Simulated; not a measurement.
Level of theory: DFT PBE, scalar-relativistic, plane waves, PAW. All cells share a 420 eV cutoff and Γ-centred k meshes spaced about 0.3 Å⁻¹ or finer (0.25 for metals, 2π included). No spin polarisation.

These are static total energies at zero pressure.

Compare these two cells of GaBiSe4, each relaxed at this level.

A.

```
Ga Bi Se
1.0
     5.58671    0.00000    0.00000
     0.00000   10.79349    0.00000
    -1.60511    0.00000    6.68657
Ga Bi Se
2 2 8
Direct
  0.50000 0.21991 0.75000
  0.50000 0.78009 0.25000
  0.00000 0.17625 0.25000
  0.00000 0.82375 0.75000
  0.79697 0.34489 0.97325
  0.20303 0.34489 0.52675
  0.67932 0.06572 0.54863
  0.32067 0.06572 0.95137
  0.79697 0.65511 0.47325
  0.20303 0.65511 0.02675
  0.32067 0.93428 0.45137
  0.67932 0.93428 0.04863
```

B.

```
Ga Bi Se
1.0
     5.62300    0.00000    0.00000
     0.00000    4.21893    0.00000
    -2.18458    0.00000    7.05167
Ga Bi Se
1 1 4
Cartesian
  0.0000 0.0000 0.0000
  -1.0923 2.1095 3.5258
  -0.4426 2.1095 6.5019
  3.8810 2.1095 0.5498
  2.7924 0.0000 4.6803
  0.6460 0.0000 2.3714
```

**Question.** Which would you expect to be lower, and how large is the difference?

**Answer.** A is lower, by 24 meV/atom. A has space group P2/c (No. 13), 33.6 Å³/atom and a gap of 0.52 eV on its mesh; B has space group P2/m (No. 10), 27.9 Å³/atom and no gap. Counting Se atoms around Bi and Ga (those within 1.25 times the shortest such distance or 1.15 times the sum of covalent radii; a plus sign parts nearer from farther groups), A has Ga 4, Bi 2+4 and B has Ga 2+4, Bi 6. A and B both hold Se–Se pairs. Both come from trial cells of a structure search.

The k mesh leaves some 4 meV/atom of noise in the energy of each metallic cell. Weakly bound directions are ill-defined at this level, which has no dispersion term (P2/c), and this can change margins and order among such cells. Spin–orbit coupling, which can matter for Bi, is left out. Kohn–Sham gaps at this level usually fall short of measured ones. The missing spin–orbit coupling can work the other way here. With atoms moved at random, A came back. B had no clear such test and can be a saddle point.

Cost: of two of the runs behind this (PBE cell relaxation; inputs of 6 to 12 atoms), the shorter needed 2 min of wall time and the longer 5.2 min, on 1 to 4 threads of Intel Xeon at 2.7 GHz. Launch command of the longer: `dft run input.yaml --threads 1 --pin off --max-ram 2560MiB --backend cpu --events-out ev --progress --plain --runs-dir out`. The hosts were shared with other jobs. The program was a development build.
